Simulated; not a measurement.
Method: DFT PBE, scalar-relativistic, plane waves, PAW. Settings: cutoff 420 eV, Γ-centred meshes spaced at most about 0.3 Å⁻¹, and about 0.25 Å⁻¹ or finer for metals (2π included), Gaussian smearing. Collinear spin in cells that started with moments and kept them past the coarse steps, no spin elsewhere.

All energies are static (0 K, no zero-point motion).

Two relaxed structures of ZnO₄:

A. (site moments Zn 0.1; O 1.4 (×4) μB)

```xyz
5
Lattice="-2.4490 2.4490 2.4490 2.4490 -2.4490 2.4490 2.4490 2.4490 -2.4490" Properties=species:S:1:pos:R:3 pbc="T T T"
Zn    0.0000    0.0000    0.0000
O     1.2245    1.2245    1.2245
O    -1.2245    1.2245    1.2245
O     1.2245    1.2245   -1.2245
O     1.2245   -1.2245    1.2245
```

B. (site moments under 0.1 μB)

```xyz
5
Lattice="3.5795 0.0000 0.0000 0.0000 3.5795 0.0000 0.0000 0.0000 3.5795" Properties=species:S:1:pos:R:3 pbc="T T T"
Zn    1.7898    1.7898    1.7898
O     0.0000    0.0000    0.0000
O     1.7898    0.0000    0.0000
O     0.0000    1.7898    0.0000
O     0.0000    0.0000    1.7898
```

Task: Which would you expect to be lower, and how large is the difference?

Result: A is lower, by 35 meV/atom. A has space group Im-3m (No. 229), 11.8 Å³/atom and no gap on its mesh; B has space group Pm-3m (No. 221), 9.2 Å³/atom and no gap. Counting O atoms around Zn (those within 1.25 times the shortest such distance or 1.15 times the sum of covalent radii, 1.27 where that leaves under three; a plus sign parts nearer from farther groups; the shortest distance is added where it exceeds 1.18 times the sum of covalent radii), A has Zn 8 and B has Zn 12+8 from 2.5 Å. Their magnetic states differ too, which can make part of the margin. The lower one is the more open, so pressure narrows the difference. Even the lower one lies +0.87 eV/atom against the reference forms of the elements (uncorrected), so neither is stable at this level. In A, Zn has 8 O at 2.12 Å; O has 2 Zn at 2.12 Å and 6 O at 2.45 Å. In B, Zn has 12 O at 2.53 Å and 8 O at 3.10 Å; around O on a site of symmetry m-3m lie 6 O at 1.79 Å; O on a site of symmetry 4/mmm has 2 O at 1.79 Å, 4 Zn at 2.53 Å and 8 O at 2.53 Å. Both come from invented guesses. A third cell relaxed alike, in I4/mmm, lies 90 meV/atom below the lower of the two.

The magnetic state reached may not be the lowest. Cells relaxed within their symmetry can be saddle points. Some structure types and database cells were kept out of the candidates from the start, so a known form may be missing.

Cost: 3 of the runs behind this (PBE cell relaxation; inputs of 5 atoms) needed 71 s to 3.2 min of wall time each, on one thread of AMD EPYC (Zen 3). Launch command: `dft run input.yaml --threads 1 --pin off --max-ram 2560MiB --backend cpu --events-out ev --progress --plain --runs-dir out`. The hosts were shared with other jobs. The program was a development build.
